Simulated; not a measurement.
An input:

```yaml
crystal:
  lattice:
    - [-3.1643424613, 3.1643719698, 1.7249980409]
    - [3.1643719698, -3.1643424613, 1.7249980409]
    - [3.1651601092, 3.1651601092, -1.7249439961]
  atoms:
    - { symbol: "Y", position: [0.9999720423, 2.79577e-05, 0.0] }
    - { symbol: "Y", position: [0.7500279577, 0.2499720423, 0.5] }
hamiltonian:
  xc: rpbe
  pseudopotentials:
    kind: paw
    paw:
      "Y": "pseudopotentials/Y.paw"
basis:
  ecutwfc: 420
  fft_grid_basis: typed
kpoints:
  mp_grid: { grid: [17, 17, 12], shift: [0, 0, 0] }
magnetization:
  spin_polarized: false
scf:
  occupations: { method: fermi_dirac, width: 0.1 }
```

Terminal output

```
Engine: dft, x86_64-unknown-linux-gnu
Pseudopotentials: kind: paw
Pseudopotential: Y, paw, valence charge 11, recommended cutoff 420 eV (normal) 
Functional definition: RPBE
  parameter kappa = 0.804
  parameter beta = 0.06672455060314922
  exchange = rpbe_x(kappa = kappa, mu = beta*pi^2/3)
  correlation = pbe_c(beta = beta)
Crystal: 2 atoms, lattice volume = 69.109 Å³
Basis set: ecut = 420 eV, 1333 PW (Γ)
Bands: 15, of which v1, the nominal top of the filled ones, is band 11 counted from 1 (10 counted from 0)
Symmetry: 4 space group operations
Space group: C2/c (ITA 15), of the structure as read, at distance tolerance 4.1e-5 Å
k-points: 927 of 3468
Non-local potential: Y, projectors of the file, l = 0: 3, l = 1: 2, l = 2: 2, l = 3: 1
PAW form: soft (Blöchl's): semilocal exchange-correlation on the pseudo side does not see the compensation charge
PAW frozen core: Y, regenerated for the run's functional, and the local potential with it (the file was generated under x = pbe(κ = 0.804, μ = 0.2195149727645171), c = pbe(β = 0.06672455060314922))
PAW one-centre angular grid: Y, 590 points (default); XC on 64 Gauss nodes
Initial density: superposition of atomic densities (neutral atoms: chi_scale 0, normalization atom), corrected by the library's trained network
Initial wavefunctions: pseudopotential atomic-orbital guess
Functional: x = rpbe, c = pbe(β = 0.06672455060314922)
SCF iter   1: F=—  HF=-7710.075272 eV  |F-HF|=—  |Δ(HF+E_count)|=         —  Δρ=2.45e-3  dr2=4.07e-3  ethr=1.77e-3  ⟨swp⟩=4.6  Hψ=60021  notcnv=0
SCF iter   2: F=—  HF=-7710.076106 eV  |F-HF|=—  |Δ(HF+E_count)|=   8.34e-4  Δρ=1.52e-3  dr2=1.54e-3  ethr=1.85e-5  ⟨swp⟩=2.3  Hψ=30121  notcnv=0
SCF iter   3: F=—  HF=-7710.076660 eV  |F-HF|=—  |Δ(HF+E_count)|=   5.54e-4  Δρ=3.12e-4  dr2=1.06e-4  ethr=6.99e-6  ⟨swp⟩=2.4  Hψ=22841  notcnv=0
SCF iter   4: F=—  HF=-7710.076652 eV  |F-HF|=—  |Δ(HF+E_count)|=   7.57e-6  Δρ=1.14e-4  dr2=5.18e-6  ethr=4.81e-7  ⟨swp⟩=2.8  Hψ=22717  notcnv=0
SCF iter   5: F=—  HF=-7710.076654 eV  |F-HF|=—  |Δ(HF+E_count)|=   1.47e-6  Δρ=1.48e-5  dr2=1.35e-7  ethr=2.35e-8  ⟨swp⟩=2.5  Hψ=22102  notcnv=0
SCF iter   6: F=-7710.076654 eV  HF=-7710.076654 eV  |F-HF|=3.28e-10  |Δ(HF+E_count)|=   8.88e-8  Δρ=3.15e-6  dr2=6.84e-9  ethr=4.55e-10  ⟨swp⟩=2.0  Hψ=28018  notcnv=0
SCF 1 converged in 6 iterations: F = -7710.076654 eV  dr2 = 6.84e-9
SCF converged after 6 iterations
Free energy (F): -7710.076654 eV
Harris-Foulkes:  -7710.076654 eV  (|F-HF|=3.28e-10)
Internal energy: -7709.939054 eV  (E = F + TS)
E sigma→0 (E₀):  -7710.007854 eV
Entropy (-TS):   -0.137600 eV (-68.800 meV/atom)
Fermi energy:    8.853054 eV
--- Per-component energies (eV) ---
  E_band       = -260.362099
  E_kinetic    = 608.203358
  E_local      = -1290.561785  (includes V_loc(G=0)·N_el)
  E_nonlocal   = 98.715838
  E_hartree    = 412.229174
  E_xc         = -346.087214
  E_vxc        = -396.245888  (∫ρ·V_xc dr)
  E_paw        = -5663.304991  (= ΣΔE_a)
  E_vpaw       = -104.930035  (= ΣTr[D̂ρ^β])
  E_aug_tail   = 0.000007  (compensation charges beyond the density's cutoff)
  E_ewald      = -1528.989616
  E_core_change = -0.143825  (= ΣΔE_core)
  E_smearing   = -0.137600  (= −TS)
  E_closure    = 0.000000  (closes the sum)
  Σ components = -7710.076654   (vs F -7710.076654, Δ=0.00e0)
```

Run time: the run behind this (2 atoms in its input) needed 18 s (wall time) on 2 threads of Intel Xeon Platinum 8259CL (Skylake/Cascade Lake). The host was shared, so the time is rough. The program was a development build.
